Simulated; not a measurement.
Molecular dynamics on a 1×1×1 supercell (4 atoms) of In₂AsN (ordering on zincblende), relaxed with r2SCAN. Forces come from r2SCAN in a plane-wave code: a Langevin thermostat at fixed volume, 300 K, steps of 3 fs. Classical nuclei, no spin polarisation; a few dozen steps show the first response, not equilibrium. The structure comes from a prototype and may be hypothetical.

```yaml
crystal:
  lattice:
    - [1.9431758215, 1.1218930837, 6.5757277219]
    - [-1.9431758215, 1.1218930837, 6.5757277219]
    - [0.0, -2.2437861673, 6.5757277219]
  atoms:
    - { symbol: "N", position: [-0.0003878378, -0.0003878378, -0.0003878378] }
    - { symbol: As, position: [0.503510664, 0.503510664, 0.503510664] }
    - { symbol: In, position: [0.637602153, 0.637602153, 0.637602153] }
    - { symbol: In, position: [0.1092750208, 0.1092750208, 0.1092750208] }
kpoints:
  mp_grid: { grid: [4, 4, 4] }
hamiltonian:
  xc: r2scan
scf:
  occupations: { method: fermi_dirac, width: 0.026 }
md:
  ensemble: nvt_langevin
  temperature: 300
  timestep: 3.0
  n_steps: 40
  initial_velocities: maxwell_boltzmann
  seed: 6143
```

Run as `dft run input.yaml --threads 4 --pin off --max-ram 3686MiB --backend cpu --events-out ev --progress --plain --runs-dir out`. Wall time 2.8 min on 4 threads of Arm Neoverse V2, on a shared host, load about 0.9 per core; peak host memory 0.64 GiB.

```tsv
step	t (fs)	T (K)	free energy F from step 0 (meV/atom)	kinetic energy (meV/atom)	largest force (eV/Å)
0	0	225	0.0	29.1	0.03
1	3	273	1.5	35.3	0.36
2	6	254	6.1	32.9	0.75
3	9	160	12.2	20.7	1.07
4	12	135	17.3	17.4	1.26
5	15	140	19.6	18.0	1.28
6	18	165	19.0	21.3	1.13
7	21	179	16.7	23.1	0.90
8	24	230	14.8	29.8	0.75
9	27	169	14.2	21.9	0.82
10	30	195	14.2	25.2	0.83
11	33	219	14.8	28.3	0.83
12	36	282	16.2	36.4	0.82
13	39	280	18.2	36.2	0.86
14	42	260	20.0	33.6	0.91
15	45	247	20.3	31.9	0.91
16	48	269	18.9	34.8	0.84
17	51	313	16.5	40.5	0.79
18	54	305	15.0	39.4	0.76
19	57	293	14.9	37.9	0.73
20	60	256	16.2	33.1	0.96
21	63	225	18.8	29.1	1.21
22	66	243	22.5	31.4	1.44
23	69	192	27.2	24.8	1.64
24	72	206	31.0	26.7	1.76
25	75	168	31.7	21.7	1.70
26	78	183	29.2	23.7	1.49
27	81	230	26.5	29.7	1.18
28	84	323	25.5	41.7	0.87
29	87	283	27.8	36.6	1.05
30	90	282	32.0	36.5	1.30
31	93	181	35.0	23.4	1.45
32	96	184	35.2	23.8	1.48
33	99	177	33.0	22.9	1.42
34	102	183	28.5	23.6	1.29
35	105	185	23.0	24.0	1.13
36	108	252	17.1	32.6	0.95
37	111	306	11.8	39.6	0.74
38	114	385	8.3	49.8	0.62
39	117	308	6.9	39.9	0.59
40	120	257	7.7	33.2	0.55
```

The temperature starts at 225 K, is lowest at step 4 (135 K, 12 fs) and ends at 257 K. The atoms start on their lattice sites with kinetic energy alone, so much of it first passes into potential energy. The first value is 3/4 of the setting, since velocities are drawn without the motion of the centre of mass and T is counted over all atoms. By the last step the atoms have moved 0.06 Å in the root mean square, the drift of the whole cell taken out, 0.08 Å at most.

Positions (Å) and forces (eV/Å) at step 40:
```
N    0.090  -0.028   0.072    -0.211  -0.265   0.110
As   0.033   0.008  10.054     0.055   0.006  -0.551
In   0.057  -0.103  12.641     0.174   0.302   0.363
In   0.039   0.012   2.239    -0.017  -0.043   0.079
```
